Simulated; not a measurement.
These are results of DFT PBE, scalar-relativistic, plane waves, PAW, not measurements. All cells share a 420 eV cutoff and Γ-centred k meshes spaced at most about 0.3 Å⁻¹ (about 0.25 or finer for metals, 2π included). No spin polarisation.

These are static total energies at zero pressure.

Two relaxed structures of ScTl2PtN3:

A. Space group Cmcm (No. 63), orthorhombic, a = 8.093 Å, b = 10.047 Å, c = 5.396 Å. Sc has 3 N at 2.10–2.14 Å, 2 N at 2.70 Å and 4 Tl at 3.25–3.32 Å; Tl is surrounded by 2 N at 2.43–2.49 Å, 3 N at 2.68–2.77 Å, 1 Tl at 3.11 Å, 4 Pt at 3.21–3.33 Å and 2 Sc at 3.25–3.32 Å; around Pt lie 3 N at 2.01–2.07 Å; N on a site of symmetry m2m is surrounded by 1 Pt at 2.07 Å, 1 Sc at 2.10 Å and 2 Tl at 2.49 Å; N on a site of symmetry m is surrounded by 1 Pt at 2.01 Å, 1 Sc at 2.14 Å, 1 Tl at 2.43 Å and 3 Tl at 2.68–2.77 Å.

B. Space group P3m1 (No. 156), trigonal, a = 3.300 Å, c = 11.820 Å. Around Sc lie 3 N at 2.16 Å, 3 N at 2.37 Å, 3 Pt at 3.10 Å, 6 Sc at 3.30 Å and 3 Tl at 3.38 Å; Tl on its first site has 3 N at 2.80 Å, 1 Pt at 3.01 Å and 6 Tl at 3.30 Å; Tl on its second site has 3 N at 2.60 Å, 6 Tl at 3.30 Å and 3 Sc at 3.38 Å; Pt is surrounded by 6 N at 2.13–2.17 Å, 1 Tl at 3.01 Å and 3 Sc at 3.10 Å; N on its first site is surrounded by 3 Sc at 2.16 Å and 3 Tl at 2.60 Å; 2 more sites not described.

Question: Which form is favoured at zero pressure, and by what margin per atom?

Answer: B is lower, by 0.33 eV/atom. A has space group Cmcm (No. 63), 15.7 Å³/atom and no gap on its mesh; B has space group P3m1 (No. 156), 15.9 Å³/atom and a gap of 0.04 eV. Counting N atoms around Pt, Sc and Tl (those within 1.25 times the shortest such distance or 1.15 times the sum of covalent radii, 1.27 where that leaves under three; a plus sign parts nearer from farther groups; the shortest distance is added where it exceeds 1.18 times the sum of covalent radii; a slash parts the counts of unlike sites), A has Sc 3+2, Tl 5, Pt 3 and B has Sc 3+3, Tl 3 from 2.6 Å/3 from 2.8 Å, Pt 6. Both come from invented guesses.

No dispersion correction is applied, so the spacing and binding between layers, chains or molecules are poorly described (P3m1), and this can change margins and order among such cells. These runs have no spin–orbit coupling, which can matter for Pt and Tl. Cells relaxed within their symmetry can be saddle points.
